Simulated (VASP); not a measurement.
## VASP 6.6.1 run: CaS

INCAR

```
SIGMA = 0.02
ISMEAR = -1
IBRION = -1
GGA = PS
LWAVE = .FALSE.
ISIF = 2
LCHARG = .FALSE.
EDIFF = 1E-7
ENCUT = 520
NSW = 0
NELM = 120
NBANDS = 15
PREC = Accurate
LASPH = .TRUE.
LREAL = .FALSE.
```

KPOINTS

```
KPOINTS created by Atomic Simulation Environment
0
Gamma
3 3 3
0 0 0
```

POSCAR

```
Ca S
 1.0000000000000000
     0.0835000000000000    2.8268000000000000    2.8498000000000001
     2.8273999999999999    0.0250000000000000    2.9083000000000001
     2.8300000000000001    2.8879000000000001    0.0224000000000000
 Ca  S
   1   1
Cartesian
  0.0982491900000000  2.8171422800000006  2.8394705600000001
  2.9090413900000001  2.8298153600000000  2.8847691900000001
```

The recommended PBE PAW datasets give the neutral cell 16 valence electrons.

Command

```
mpirun -np 1 vasp_std
```

Question: Predict the outcome of this run.

Answer: It converged. Results: gap between bands v and c on the k mesh 2.38 eV; least direct gap on the k mesh 3.08 eV; pressure -0.2 GPa; largest force 0.11 eV/Å. Band v is the last that the valence electrons fill when counted band by band, and c is the next.

OSZICAR

```
N       E                     dE             d eps       ncg     rms          rms(c)
DAV:   1     0.108844510663E+03    0.10884E+03   -0.73480E+03   420   0.988E+02
DAV:   2    -0.618886275352E+01   -0.11503E+03   -0.10853E+03   504   0.259E+02
DAV:   3    -0.108428618000E+02   -0.46540E+01   -0.46129E+01   561   0.494E+01
DAV:   4    -0.110755972220E+02   -0.23274E+00   -0.23257E+00   595   0.919E+00
DAV:   5    -0.110774047493E+02   -0.18075E-02   -0.18068E-02   574   0.939E-01    0.491E+00
DAV:   6    -0.108366822271E+02    0.24072E+00   -0.34990E-01   483   0.322E+00    0.315E+00
DAV:   7    -0.108202648721E+02    0.16417E-01   -0.10507E-01   587   0.203E+00    0.151E+00
DAV:   8    -0.108222947065E+02   -0.20298E-02   -0.14598E-02   511   0.103E+00    0.229E-01
DAV:   9    -0.108220042581E+02    0.29045E-03   -0.10033E-03   546   0.291E-01    0.731E-02
DAV:  10    -0.108221391559E+02   -0.13490E-03   -0.16555E-04   508   0.917E-02    0.164E-02
DAV:  11    -0.108221516247E+02   -0.12469E-04   -0.24076E-05   504   0.458E-02    0.142E-02
DAV:  12    -0.108221518167E+02   -0.19200E-06   -0.15152E-06   557   0.903E-03    0.323E-03
DAV:  13    -0.108221517133E+02    0.10337E-06   -0.13186E-07   431   0.310E-03    0.920E-04
DAV:  14    -0.108221517093E+02    0.39963E-08   -0.28438E-08   350   0.128E-03
   1 F= -.10822152E+02 E0= -.10822152E+02  d E =-.651721E-11
```

Standard output (part)

```
POSCAR found type information on POSCAR CaS
 POSCAR found :  2 types and       2 ions
 LDA part: xc-table for (Slater+PW92), standard interpolation
 POSCAR, INCAR and KPOINTS ok, starting setup
 WAVECAR not read
 entering main loop
```

These settings aren't sound, so the numbers aren't properties of the crystal.

On sound settings PBEsol gives a gap of 2.06 eV on its mesh and a pressure of -0.7 GPa for the intended cell.

The VASP run behind this (2 atoms in its input) needed 20 s (wall time) on one MPI rank of Intel Xeon Platinum 8488C. The host was shared with other jobs, which can slow a run.
